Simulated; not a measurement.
ZrTi$_{3}$O$_{8}$ (C2) at 2 levels of theory

One geometry, relaxed with PBE; plane waves with PAW potentials, scalar-relativistic. No spin polarisation. Gaps are the least over mesh and band path; pressure is positive in compression.

Space group C2 (No. 5). a = 5.478 Å, b = 5.479 Å, c = 9.937 Å, α = 90.00°, β = 90.08°, γ = 90.00°
```csv
atom,site,symmetry,x,y,z
Zr,2a,2,0.5000,0.1273,0.0000
Ti,4c,1,0.2343,0.8610,0.7357
Ti,2b,2,0.5000,0.6369,0.5000
O,4c,1,0.5012,0.1281,0.7778
O,4c,1,0.5008,0.6266,0.3009
O,4c,1,0.7503,0.8777,0.0617
O,4c,1,0.2483,0.8748,0.5380
```

```tsv
level	cutoff (eV)	k mesh	gap (eV)	pressure (GPa)
PBE	420	8×8×4	2.24	0.0
```

Question: What comes out on the same cell with r2SCAN?

Answer:
| level | cutoff (eV) | k mesh | gap (eV) | pressure (GPa) |
| --- | --- | --- | --- | --- |
| r2SCAN | 500 | 8×8×4 | 2.59 | -4.1 |

The cell was found from a structure generator's guess, not taken from experiment.

Run times: 3 of the runs behind this (inputs of 12 atoms) needed 55 to 88 s of wall time each, on 4 threads of Intel Xeon 6975P-C (Granite Rapids). The hosts were shared, so the times are rough. The program was a development build.
